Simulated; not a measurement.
All numbers below come from DFT PBE, scalar-relativistic, plane waves, PAW. Settings: cutoff 420 eV, Γ-centred meshes spaced at most about 0.3 Å⁻¹, and about 0.25 Å⁻¹ or finer for metals (2π included), Gaussian smearing. No spin polarisation.

Each guess is relaxed in cell and atoms at zero pressure, on a coarse mesh first where it starts far from rest and then on a converged one. The steps can't lower the symmetry of the start, but it can rise. Energies are static (0 K, no zero-point motion).

Two unrelaxed guesses for AlTlS3:

A.

```cif
data_structure
_symmetry_space_group_name_H-M 'Pm-3m'
_symmetry_Int_Tables_number 221
_cell_length_a 4.9010
_cell_length_b 4.9010
_cell_length_c 4.9010
_cell_angle_alpha 90.000
_cell_angle_beta 90.000
_cell_angle_gamma 90.000
_cell_volume 117.72
loop_
_atom_site_label
_atom_site_type_symbol
_atom_site_symmetry_multiplicity
_atom_site_Wyckoff_symbol
_atom_site_fract_x
_atom_site_fract_y
_atom_site_fract_z
_atom_site_occupancy
Al1 Al 1 b 0.50000 0.50000 0.50000 1
Tl1 Tl 1 a 0.00000 0.00000 0.00000 1
S1 S 3 c 0.00000 0.50000 0.50000 1
```

B.

```cif
data_structure
_symmetry_space_group_name_H-M 'Pm-3m'
_symmetry_Int_Tables_number 221
_cell_length_a 5.0921
_cell_length_b 5.0921
_cell_length_c 5.0921
_cell_angle_alpha 90.000
_cell_angle_beta 90.000
_cell_angle_gamma 90.000
_cell_volume 132.04
loop_
_atom_site_label
_atom_site_type_symbol
_atom_site_symmetry_multiplicity
_atom_site_Wyckoff_symbol
_atom_site_fract_x
_atom_site_fract_y
_atom_site_fract_z
_atom_site_occupancy
Al1 Al 1 b 0.50000 0.50000 0.50000 1
Tl1 Tl 1 a 0.00000 0.00000 0.00000 1
S1 S 3 d 0.50000 0.00000 0.00000 1
```

Question: Where do they end, and which end is lower?

Answer: A ends lower, by 0.97 eV/atom. A: Pm-3m at 23.5 Å³/atom → Pm-3m (cubic perovskite type) at 21.6 Å³/atom; B: Pm-3m at 26.4 Å³/atom → Pm-3m (cubic perovskite type) at 27.4 Å³/atom. Counting S atoms around Al and Tl (those within 1.25 times the shortest such distance or 1.15 times the sum of covalent radii; the shortest distance is added where it is long for a bond), the end of A has Al 6, Tl 12 from 3.4 Å and the end of B has Al 12 from 3.6 Å, Tl 6. End of A. Conventional cell: a = 4.766 Å. Al is surrounded by 6 S at 2.38 Å; Tl is surrounded by 12 S at 3.37 Å; S is surrounded by 2 Al at 2.38 Å, 4 Tl at 3.37 Å and 8 S at 3.37 Å. End of B. Conventional cell: a = 5.155 Å. Around Al lie 12 S at 3.64 Å (long contacts); Tl has 6 S at 2.58 Å; S has 2 Tl at 2.58 Å, 4 Al at 3.64 Å and 8 S at 3.64 Å.

Ends held by symmetry can be saddle points. Neither end is the lowest form computed: that has space group Cm (No. 8) and lies 266 meV/atom below the better end. Spin–orbit coupling, which can matter for Tl, is left out. Some candidate types were left out of the draw beforehand, so a known form may be missing.
